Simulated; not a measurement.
A relaxation computed with an electronic-structure code, from input to last step.

```yaml
crystal:
  lattice:
    - [5.6584753821, 0.0, 0.0]
    - [0.0, 5.830768703, 0.0]
    - [0.0, 0.0, 3.8085891995]
  atoms:
    - { symbol: Zr, position: [0.225, 0.825, 0.5] }
    - { symbol: Zr, position: [0.725, 0.675, 0.0] }
    - { symbol: Zr, position: [0.775, 0.175, 0.5] }
    - { symbol: Zr, position: [0.275, 0.325, 0.0] }
    - { symbol: Ga, position: [0.5, 0.5, 0.5] }
    - { symbol: Ga, position: [0.0, 0.0, 0.0] }
basis:
  ecutwfc: 420
kpoints:
  mp_grid: { grid: [4, 4, 4] }
hamiltonian:
  xc: pbe
scf:
  occupations: { method: gaussian, width: 0.1 }
  lower_state_search: "off"
output:
  forces: true
  stress: true
  eigenvalues: true
relax:
  adjacent_minimum: "off"
  f_tol: 0.04
  max_steps: 70
  cell: { stress_tol: 0.4 }
```

```bash
dft run input.yaml --threads 1 --pin off --max-ram 2560MiB --backend cpu --events-out ev --progress --plain --runs-dir out
```

These are results of DFT PBE, scalar-relativistic, plane waves, PAW, not measurements.

Of 14 frames 9 are shown, positions in Å and forces in eV/Å; the SCF threshold varies from step to step. Steps run on the plane waves of an earlier cell, with a Pulay correction in the pressure. The basis is chosen afresh for the last frame, the zero of the energies, and at times for earlier ones too; energy and pressure step there, also at an unchanged geometry. Here that happened at step 10 (-12 meV/atom, 0.8 GPa); the frames before carry an error of that size.

```xyz
6
Lattice="5.6585 0.0000 0.0000 0.0000 5.8308 0.0000 0.0000 0.0000 3.8086" Properties=species:S:1:pos:R:3:forces:R:3 pbc="T T T" step=1 free_energy_over_end_meV_per_atom=479.09 pressure_GPa=21.46
Zr    1.2732    4.8104    1.9043    0.5584    0.1718    0.0000
Zr    4.1024    3.9358    0.0000    0.5584   -0.1718    0.0000
Zr    4.3853    1.0204    1.9043   -0.5584   -0.1718    0.0000
Zr    1.5561    1.8950    0.0000   -0.5584    0.1718    0.0000
Ga    2.8292    2.9154    1.9043    0.0000    0.0000    0.0000
Ga    0.0000    0.0000    0.0000    0.0000    0.0000    0.0000
6
Lattice="5.9342 0.0000 0.0000 0.0000 6.0636 0.0000 0.0000 0.0000 3.9536" Properties=species:S:1:pos:R:3:forces:R:3 pbc="T T T" step=2 free_energy_over_end_meV_per_atom=256.84 pressure_GPa=4.51
Zr    1.3699    5.0176    1.9768    0.1156    0.3516    0.0000
Zr    4.3370    4.0778    0.0000    0.1156   -0.3516    0.0000
Zr    4.5644    1.0460    1.9768   -0.1156   -0.3516    0.0000
Zr    1.5972    1.9858    0.0000   -0.1156    0.3516    0.0000
Ga    2.9671    3.0318    1.9768    0.0000    0.0000    0.0000
Ga    0.0000    0.0000    0.0000    0.0000    0.0000    0.0000
6
Lattice="6.2529 0.0000 0.0000 0.0000 5.9872 0.0000 0.0000 0.0000 3.8781" Properties=species:S:1:pos:R:3:forces:R:3 pbc="T T T" step=4 free_energy_over_end_meV_per_atom=144.97 pressure_GPa=-2.27
Zr    1.7511    5.2356    1.9391   -0.3246    0.2978    0.0000
Zr    4.8775    3.7453    0.0000   -0.3246   -0.2978    0.0000
Zr    4.5018    0.7516    1.9391    0.3246   -0.2978    0.0000
Zr    1.3754    2.2420    0.0000    0.3246    0.2978    0.0000
Ga    3.1265    2.9936    1.9391    0.0000    0.0000    0.0000
Ga    0.0000    0.0000    0.0000    0.0000    0.0000    0.0000
6
Lattice="6.2738 0.0000 0.0000 0.0000 5.8234 0.0000 0.0000 0.0000 3.6925" Properties=species:S:1:pos:R:3:forces:R:3 pbc="T T T" step=5 free_energy_over_end_meV_per_atom=131.09 pressure_GPa=1.89
Zr    1.8464    5.1850    1.8462   -0.5365    0.1096    0.0000
Zr    4.9833    3.5501    0.0000   -0.5365   -0.1096    0.0000
Zr    4.4274    0.6384    1.8462    0.5365   -0.1096    0.0000
Zr    1.2905    2.2733    0.0000    0.5365    0.1096    0.0000
Ga    3.1369    2.9117    1.8462    0.0000    0.0000    0.0000
Ga    0.0000    0.0000    0.0000    0.0000    0.0000    0.0000
6
Lattice="6.8277 0.0000 0.0000 0.0000 5.8146 0.0000 0.0000 0.0000 3.3603" Properties=species:S:1:pos:R:3:forces:R:3 pbc="T T T" step=7 free_energy_over_end_meV_per_atom=27.63 pressure_GPa=1.01
Zr    2.0288    5.1849    1.6801   -0.0429    0.0349    0.0000
Zr    5.4426    3.5369    0.0000   -0.0429   -0.0349    0.0000
Zr    4.7989    0.6297    1.6801    0.0429   -0.0349    0.0000
Zr    1.3851    2.2776    0.0000    0.0429    0.0349    0.0000
Ga    3.4139    2.9073    1.6801    0.0000    0.0000    0.0000
Ga    0.0000    0.0000    0.0000    0.0000    0.0000    0.0000
6
Lattice="7.0662 0.0000 0.0000 0.0000 5.8495 0.0000 0.0000 0.0000 3.1749" Properties=species:S:1:pos:R:3:forces:R:3 pbc="T T T" step=8 free_energy_over_end_meV_per_atom=25.22 pressure_GPa=1.30
Zr    2.1280    5.2130    1.5874   -0.0406    0.0322    0.0000
Zr    5.6612    3.5612    0.0000   -0.0406   -0.0322    0.0000
Zr    4.9382    0.6365    1.5874    0.0406   -0.0322    0.0000
Zr    1.4051    2.2883    0.0000    0.0406    0.0322    0.0000
Ga    3.5331    2.9247    1.5874    0.0000    0.0000    0.0000
Ga    0.0000    0.0000    0.0000    0.0000    0.0000    0.0000
6
Lattice="7.0341 0.0000 0.0000 0.0000 5.8218 0.0000 0.0000 0.0000 3.2669" Properties=species:S:1:pos:R:3:forces:R:3 pbc="T T T" step=10 free_energy_over_end_meV_per_atom=6.24 pressure_GPa=0.75
Zr    2.0932    5.1986    1.6334    0.0347    0.0076    0.0000
Zr    5.6102    3.5342    0.0000    0.0347   -0.0076    0.0000
Zr    4.9409    0.6232    1.6334   -0.0347   -0.0076    0.0000
Zr    1.4239    2.2877    0.0000   -0.0347    0.0076    0.0000
Ga    3.5170    2.9109    1.6334    0.0000    0.0000    0.0000
Ga    0.0000    0.0000    0.0000    0.0000    0.0000    0.0000
6
Lattice="7.1612 0.0000 0.0000 0.0000 5.7301 0.0000 0.0000 0.0000 3.2644" Properties=species:S:1:pos:R:3:forces:R:3 pbc="T T T" step=11 free_energy_over_end_meV_per_atom=2.50 pressure_GPa=0.40
Zr    2.1289    5.1513    1.6322    0.0198    0.0109    0.0000
Zr    5.7094    3.4439    0.0000    0.0198   -0.0109    0.0000
Zr    5.0323    0.5788    1.6322   -0.0198   -0.0109    0.0000
Zr    1.4517    2.2862    0.0000   -0.0198    0.0109    0.0000
Ga    3.5806    2.8651    1.6322    0.0000    0.0000    0.0000
Ga    0.0000    0.0000    0.0000    0.0000    0.0000    0.0000
6
Lattice="7.3896 0.0000 0.0000 0.0000 5.6102 0.0000 0.0000 0.0000 3.2241" Properties=species:S:1:pos:R:3:forces:R:3 pbc="T T T" step=14 free_energy_over_end_meV_per_atom=0.00 pressure_GPa=-0.02
Zr    2.2051    5.1037    1.6120   -0.0131    0.0013    0.0000
Zr    5.8999    3.3116    0.0000   -0.0131   -0.0013    0.0000
Zr    5.1844    0.5065    1.6120    0.0131   -0.0013    0.0000
Zr    1.4897    2.2986    0.0000    0.0131    0.0013    0.0000
Ga    3.6948    2.8051    1.6120    0.0000    0.0000    0.0000
Ga    0.0000    0.0000    0.0000    0.0000    0.0000    0.0000
```

The start puts this composition into another compound's structure type, which needn't suit it. At the end the space group is Pnnm (tolerance 0.05 Å).

Time: 2.8 min on 1 thread of Arm Neoverse V1, on a shared host, peak memory 0.46 GiB.

The k mesh is coarse.